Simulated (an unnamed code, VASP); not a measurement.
# Al95N95O (V_Al-O_N): VASP beside the unnamed code, part 2 of 2

One calculation is typed for both programs; each brings its own data sets. How far apart do they land? The cell is taken from a series of runs on this material, whose earlier steps may have relaxed, scaled, displaced or heated it; both programs get it as it stands.

VASP 6.6.1 and the unnamed code.

So far: Set-up; the unnamed code: single point, PBE.

## (3) VASP: single point, PBE

Level of this step: PBE, spin-polarised from a ferromagnetic start; plane waves and PAW (Al, N, O) (VASP).

The same cell, functional, mesh and smearing now go to VASP, with its own data sets.

Lines of VASP's logs that name or quote its potential files are left out.

File INCAR:

```
SYSTEM = Al95N95O
PREC = Accurate
ENCUT = 520
EDIFF = 1E-06
NELM = 200
ISMEAR = -1
SIGMA = 0.01
LREAL = Auto
ALGO = Normal
GGA = PE
NELECT = 767
NBANDS = 528
ISPIN = 2
MAGMOM = 0 -0 0 -0 -0 0 0 -0 0 0 0 0 -0 0 -0 -0 0 0 -0 -0 -0 -0 0 0 0 -0 0 -0 -0 -0 -0 -0 0 -0 0 0 -0 -0 0 0 0 0 -0 0 -0 -0 0 0 -0 0 -0 0 0 0 -0 0 0 0 0 0 -0 -0 -0 0 -0 -0 0 -0 0 0 0 0 -0 0 -0 0 -0 -0 -0 0 0 -0 0 -0 -0 -0 0 0 0 0 0 0 0 -0 0 0 0 0 0 0 0 0 0.01 0.04 0 0 0 -0 -0 0 -0 -0 0 0 0 0 0 0 -0 -0 0 0 -0 0 0 0.01 0.28 0 0 -0 0 0 0.02 0 0 0 0 0 0 0 0 0 0 0 0 0 0 0 0 0.01 0.28 0 0 0 0 0 0 0 -0 0 0 0 0 -0 0 -0 0 0 -0 0 -0 0 0 0 0.04 -0 0 -0 0 -0 0.02 -0 0 0 0 0 0 0 0 0 0
LORBIT = 11
LWAVE = .FALSE.
LCHARG = .FALSE.
ISIF = 2
NUPDOWN = 1
LASPH = .TRUE.
GGA_COMPAT = .FALSE.
NCORE = 4
```

File POSCAR:

```
Al95N95O
1.0
   12.5209048466      0.0000000000      0.0000000000
   -6.2604524233     10.8434216755      0.0000000000
    0.0000000000      0.0000000000     15.0539412422
Al N O
95 95 1
Direct
    0.1672632955      0.0838513752      0.1651923200
    0.0840381071      0.1676936829      0.3315987037
    0.1660885778      0.0827070590      0.4995502428
    0.0849892484      0.1674239384      0.6659349298
[... 4 atom lines left out ...]
    0.1666038020      0.3341663516      0.4995222896
[... 16 atom lines left out ...]
    0.3336093160      0.1671060321      0.3317423163
    0.4167310810      0.0827070590      0.4995502428
    0.3339645560      0.1678165121      0.6697678497
[... 3 atom lines left out ...]
    0.3327217448      0.4178842002      0.3312841406
    0.3340358980      0.4161643208      0.6677923732
    0.4165990138      0.3330854277      0.8179614837
[... 3 atom lines left out ...]
    0.4174693308      0.5839222850      0.4996671766
[... 10 atom lines left out ...]
    0.5837681757      0.1676936829      0.3315987037
[... 1 atom line left out ...]
    0.5825472898      0.1674239384      0.6659349298
[... 3 atom lines left out ...]
    0.5852750552      0.4178842002      0.3312841406
    0.6676751494      0.3341663516      0.4995222896
    0.5822410226      0.4161643208      0.6677923732
[... 3 atom lines left out ...]
    0.5832400976      0.6663675953      0.3317274445
    0.6665655541      0.5839222850      0.4996671766
    0.5830342424      0.6659558848      0.6662305605
[... 33 atom lines left out ...]
    0.1672487552      0.0837920558      0.2929838766
    0.0851768003      0.1668817101      0.4591536519
    0.1678979540      0.0834180202      0.6254627743
[... 3 atom lines left out ...]
    0.1655724475      0.3326822001      0.2903903050
    0.0810021303      0.4159383412      0.4596833315
    0.1665197245      0.3332675848      0.6264818826
[... 10 atom lines left out ...]
    0.0830881322      0.9164058029      0.4597987554
[... 4 atom lines left out ...]
    0.4166559004      0.0837920558      0.2929838766
    0.4156326660      0.0834180202      0.6254627743
[... 3 atom lines left out ...]
    0.4166013657      0.3330901315      0.2938849370
    0.3211390802      0.4291053800      0.4522397146
    0.4162429523      0.3323733048      0.6575513228
[... 3 atom lines left out ...]
    0.4178307744      0.5849331568      0.2903701902
    0.3337745626      0.6688414673      0.4596788202
    0.4170279000      0.5838714005      0.6266669014
[... 4 atom lines left out ...]
    0.3334302706      0.9164058029      0.4597987554
[... 5 atom lines left out ...]
    0.5818175098      0.1668817101      0.4591536519
[... 4 atom lines left out ...]
    0.6672223525      0.3326822001      0.2903903050
    0.6080788997      0.4291053800      0.4522397146
    0.6668604602      0.3332675848      0.6264818826
[... 3 atom lines left out ...]
    0.6672149823      0.5849331568      0.2903701902
    0.5839109552      0.6677093105      0.4592218898
    0.6669561004      0.5838714005      0.6266669014
[... 16 atom lines left out ...]
    0.8350488108      0.4159383412      0.4596833315
[... 5 atom lines left out ...]
    0.8351795046      0.6688414673      0.4596788202
[... 9 atom lines left out ...]
    0.3223425184      0.1445724369      0.4539088367
```

File KPOINTS:

```
Automatic mesh
0
Gamma
1 1 1
0 0 0
```

The projector-augmented-wave data sets are Al, N and O (PBE family, release 64).

The run is started by

```console
$ mpirun -np 16 vasp_gam
```

Numbers of over 12 decimals in the logs are rounded to 6 here.

Output:

```text
[banner, memory and clock lines left out]
running   16 mpi-ranks, on    1 nodes
[...]
LDA part: xc-table for (Slater+PW92), standard interpolation
 POSCAR, INCAR and KPOINTS ok, starting setup
[...]
entering main loop
       N       E                     dE             d eps       ncg     rms          rms(c)
DAV:   1     0.543262826238E+04    0.54326E+04   -0.40639E+05  2128   0.140E+03
DAV:   2    -0.102307283512E+04   -0.64557E+04   -0.60801E+04  2704   0.314E+02
DAV:   3    -0.162234437411E+04   -0.59927E+03   -0.59329E+03  2560   0.985E+01
DAV:   4    -0.163518945922E+04   -0.12845E+02   -0.12794E+02  2536   0.158E+01
DAV:   5    -0.163545019564E+04   -0.26074E+00   -0.26040E+00  2584   0.224E+00BRMIX: very serious problems
 the old and the new charge density differ
 old charge density:   766.00000 new  766.99999
    0.837E+01
DAV:   6    -0.140953402754E+04    0.22592E+03   -0.92518E+02  2480   0.343E+01    0.292E+01
DAV:   7    -0.141025334059E+04   -0.71931E+00   -0.30452E+01  2416   0.669E+00    0.202E+01
DAV:   8    -0.140973875692E+04    0.51458E+00   -0.27979E+00  2464   0.282E+00    0.342E+00
DAV:   9    -0.140966687737E+04    0.71880E-01   -0.62351E-01  2584   0.106E+00    0.165E+00
[...]
DAV:  16    -0.140969937413E+04   -0.12658E-04   -0.17576E-05  2296   0.627E-03    0.543E-03
DAV:  17    -0.140969937534E+04   -0.12143E-05   -0.28143E-06  2168   0.287E-03    0.309E-03
DAV:  18    -0.140969937551E+04   -0.17090E-06   -0.60649E-07  1392   0.117E-03
   1 F= -.14096994E+04 E0= -.14096994E+04  d E =-.102333E-04  mag=     0.9990
```

Hardware: 16 MPI ranks of Intel Xeon Platinum 8488C (Sapphire Rapids), shared host.

From OUTCAR (step 3):

```text
 magnetization (x)
# of ion       s       p       d       tot
------------------------------------------
    1        0.000   0.000   0.000   0.000
    2       -0.000  -0.000   0.000  -0.000
    3       -0.000   0.000   0.000   0.000
    4       -0.000  -0.000   0.000  -0.000
    5       -0.000   0.000   0.000  -0.000
    6        0.000   0.000   0.000   0.000
[...]
189        0.000   0.000   0.000   0.000
  190       -0.000   0.000   0.000   0.000
  191       -0.000   0.001   0.000   0.000
--------------------------------------------------
tot          0.013   0.651   0.000   0.664
```

The run ends at a pressure of 0.86 GPa, with forces up to 0.49 eV/Å.

## (4) Comparison

Known differences besides the potentials themselves: VASP starts from the moments at which the unnamed code ended; the cutoff is 420 eV in the unnamed code and 520 eV in VASP (PREC = Accurate, projectors in real space); site moments are counted in spheres of each program's own size. Total energies have different zeros and are not compared.

Compared:

| quantity | unnamed code | VASP | difference |
| --- | --- | --- | --- |
| total moment, fixed by the input (μB) | 1.00 | 1.00 | 0.00 |
| moment on N127 (μB) | 0.28 | 0.27 | +0.01 |
| moment on N151 (μB) | 0.28 | 0.27 | +0.01 |

Forces on 10 of the 191 atoms, those with the largest forces and the largest differences (eV/Å; atoms numbered as in POSCAR):

| atom | unnamed code x, y, z | VASP x, y, z |
| --- | --- | --- |
| Al3 | 0.115, -0.014, -0.117 | 0.104, -0.018, -0.112 |
| Al27 | -0.116, -0.014, -0.116 | -0.104, -0.018, -0.112 |
| Al28 | 0.000, -0.462, -0.141 | 0.000, -0.465, -0.140 |
| Al33 | -0.294, 0.198, -0.073 | -0.297, 0.200, -0.069 |
| Al34 | 0.000, 0.067, 0.320 | 0.000, 0.067, 0.326 |
| Al57 | 0.293, 0.198, -0.072 | 0.297, 0.200, -0.069 |
| N127 | 0.291, -0.057, 0.339 | 0.290, -0.055, 0.339 |
| N128 | 0.002, 0.151, -0.277 | 0.000, 0.153, -0.282 |
| N151 | -0.291, -0.058, 0.340 | -0.290, -0.055, 0.339 |
| O191 | 0.000, -0.110, -0.048 | 0.000, -0.121, -0.057 |

The forces differ by 2.0 meV/Å r.m.s., which is 3.4 % of the r.m.s. force of 0.058 eV/Å (both taken over all components). The cell carries a charge of -1 e against a uniform background, so its pressure also hangs on how the neutralising background is counted, and in a defect's cell a gap may be the spacing between its levels.

## (5) What came out

- r.m.s. force difference (single point, PBE): 2.0 meV/Å

What this shows: The r.m.s. force difference is 2.0 meV/Å (single point, PBE), within the 12 meV/Å picked in this series as the mark of a large difference. Such differences can come from data sets, numerical settings and the points named under the comparisons, not from the functional's error against experiment.

[Lines on the potential files, build, host, timing and source positions are cut from VASP's logs without a mark.]

[Logs are printed without paths, hosts, clocks, repeated set-up lines and the standing remarks that a program may print on its own settings, such as how far it seeks lower states.]

[Hosts, paths, dates, database ids (printed as entryN), source tags and the programs' standing remarks are cut or masked in the printed files.]

[VASP runs that did not converge can be left out without a line of their own.]
